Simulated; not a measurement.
The elements of this relaxed trial sheet are hidden behind letters. The sheet is periodic along a and b; c holds vacuum.

```
lattice vectors (Å)
   3.0578    0.2541    0.0000
  -1.2384    2.8074    0.0000
   0.0000    0.0000   29.1392
fractional positions
X 0.9704 0.0296 0.2672
Z 0.3732 0.6268 0.3500
Q 0.6564 0.3436 0.2431
```

Theory: DFT PBE, scalar-relativistic, plane waves, PAW. Plane waves to 420 eV, a 16×16×1 mesh through Γ for the 3-atom cell and 0.10 eV Gaussian smearing; no spin polarisation.

```
Layer group                                : cm11 (No. 13)
In-plane cell                              : a = 3.068 Å, b = 3.068 Å, γ = 109.1°
Area per atom                              : 2.97 Å²
Thickness between the outermost nuclei     : 3.11 Å
Energy over the elements                   : −0.49 eV/atom
Gap on the 16×16×1 mesh of the 3-atom cell : 0 eV (a metal)
```

Energies are uncorrected and count from the elements' standard states at the same level.

Question: X is a p-block element of period 3, Z is a p-block element of period 5 and Q is a p-block element of period 2. Which elements are they?

Answer: X = Si, Z = Te, Q = O, so the formula is SiTeO. Si at height 0.70 Å has 1 O at 1.72 Å; Te at height 3.11 Å has 3 Si at 3.04–3.14 Å, 4 Te at 3.07 Å and 1 O at 3.42 Å; O at height 0.00 Å has 1 Si at 1.72 Å. Other elements may fit the hints; this set was computed.

Spin–orbit coupling, which can matter for Te, is left out. A structure relaxed within its symmetry needn't be a true minimum.

Wall times with 3 atoms in the input, where recorded: PBE single point, 6.6 s; PBE cell relaxation (2 runs), 91 s to 5.4 min each. They ran on one thread of Arm Neoverse V1. Launch command: `dft run input.yaml --threads 1 --pin off --max-ram 2048MiB --backend cpu --events-out ev --progress --plain --runs-dir out`. The times give a sense of scale, and aren't a controlled comparison. The hosts were shared with other jobs. The program was a development build.
